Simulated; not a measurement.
All numbers below come from DFT PBE, scalar-relativistic, plane waves, PAW. Settings: cutoff 420 eV, Γ-centred meshes spaced at most about 0.3 Å⁻¹, and about 0.25 Å⁻¹ or finer for metals (2π included), Gaussian smearing. No spin polarisation.

Temperature and zero-point effects are left out.

Compare these two cells of In₅Sb, each relaxed at this level.

A. Space group Pmm2 (No. 25), orthorhombic, a = 4.597 Å, b = 4.692 Å, c = 17.275 Å. In on its first site is surrounded by 12 In at 3.26–3.52 Å; In on its second site is surrounded by 12 In at 3.29–3.51 Å; In on its third site has 4 Sb at 2.88–2.93 Å, 1 In at 4.15 Å and 12 In at 4.60–5.00 Å; around In on its fourth site lie 2 Sb at 2.92 Å and 4 In at 3.14–3.31 Å; Sb on its first site is surrounded by 4 In at 2.88–2.92 Å; 7 more sites not described.

B. Space group P-1 (No. 2), triclinic, a = 5.565 Å, b = 5.960 Å, c = 6.460 Å, α = 64.5°, β = 67.5°, γ = 63.0°. In on a site of symmetry -1 is surrounded by 6 In at 3.25–3.33 Å, 2 Sb at 3.32 Å, 2 In at 3.57 Å and 4 In at 3.98–4.17 Å; around In on a site of symmetry 1 lie 1 Sb at 3.23 Å, 11 In at 3.25–3.84 Å, 1 Sb at 4.00 Å and 1 Sb at 4.22 Å; around In on a second site of symmetry 1 lie 2 Sb at 3.24–3.29 Å, 11 In at 3.29–4.17 Å and 1 Sb at 3.61 Å; around Sb lie 8 In at 3.23–3.32 Å, 2 In at 3.61 Å, 2 In at 4.00 Å and 2 In at 4.22 Å.

Question: Which is lower in energy, and by how much?

Answer: B is lower, by 24 meV/atom. A has space group Pmm2 (No. 25), 31.0 Å³/atom and no gap on its mesh; B has space group P-1 (No. 2), 27.9 Å³/atom and no gap. Counting In atoms around Sb (those within 1.25 times the shortest such distance or 1.15 times the sum of covalent radii, 1.27 where that leaves under three; a plus sign parts nearer from farther groups; a slash parts the counts of unlike sites), A has Sb 4/4+2 and B has Sb 10+2. The denser one is the lower, and pressure would at first widen the difference. Origin: A, invented; B, invented, then shaken at random and relaxed again.

The k mesh leaves some 4 meV/atom of noise in the energy of each metallic cell. These runs have no spin–orbit coupling, which can matter for Sb. Cells relaxed within their symmetry can be saddle points.
